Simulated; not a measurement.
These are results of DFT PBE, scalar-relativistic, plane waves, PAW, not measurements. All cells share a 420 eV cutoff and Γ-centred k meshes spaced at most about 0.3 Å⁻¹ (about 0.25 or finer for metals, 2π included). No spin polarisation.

These are static total energies at zero pressure.

Two forms of CuAu3Se3 were relaxed alike.

A.

Space group Pm-3m (No. 221). a = 5.305 Å, b = 5.305 Å, c = 5.305 Å, α = 90.00°, β = 90.00°, γ = 90.00°
```
atom  site  symmetry       x       y       z
  Cu    1a      m-3m  0.0000  0.0000  0.0000
  Se    3c    4/mm.m  0.0000  0.5000  0.5000
  Au    3d    4/mm.m  0.5000  0.0000  0.0000
```

B.

Space group Pm-3m (No. 221). a = 5.303 Å, b = 5.303 Å, c = 5.303 Å, α = 90.00°, β = 90.00°, γ = 90.00°
| atom | site | symmetry | x | y | z |
| --- | --- | --- | --- | --- | --- |
| Cu | 1a | m-3m | 0.0000 | 0.0000 | 0.0000 |
| Se | 3d | 4/mm.m | 0.5000 | 0.0000 | 0.0000 |
| Au | 3c | 4/mm.m | 0.0000 | 0.5000 | 0.5000 |

Question: Which is lower in energy, and by how much?

Answer: B is lower, by 169 meV/atom. A has space group Pm-3m (No. 221), 21.3 Å³/atom and no gap on its mesh; B has space group Pm-3m (No. 221), 21.3 Å³/atom and no gap. Counting Se atoms around Au and Cu (those within 1.25 times the shortest such distance or 1.15 times the sum of covalent radii; the shortest distance is added where it is long for a bond), A has Cu 12 from 3.8 Å, Au 4 and B has Cu 6, Au 4. Even the lower one lies +0.08 eV/atom against the reference forms of the elements (uncorrected), so neither is stable at this level. In A, around Cu lie 6 Au at 2.65 Å; Se is surrounded by 4 Au at 2.65 Å; Au has 2 Cu at 2.65 Å and 4 Se at 2.65 Å. In B, Cu is surrounded by 6 Se at 2.65 Å; around Se lie 2 Cu at 2.65 Å and 4 Au at 2.65 Å; Au is surrounded by 4 Se at 2.65 Å. Both come from invented guesses. The lowest form computed isn't among them: it has space group R-3m (No. 166), 23.3 Å³/atom and lies 10 meV/atom below the best shown.

These runs have no spin–orbit coupling, which can matter for Au. No Hubbard U is applied to the 3d shell of Cu. Cells relaxed within their symmetry can be saddle points. Some types were kept out of the candidates beforehand, so the set may lack a known form.
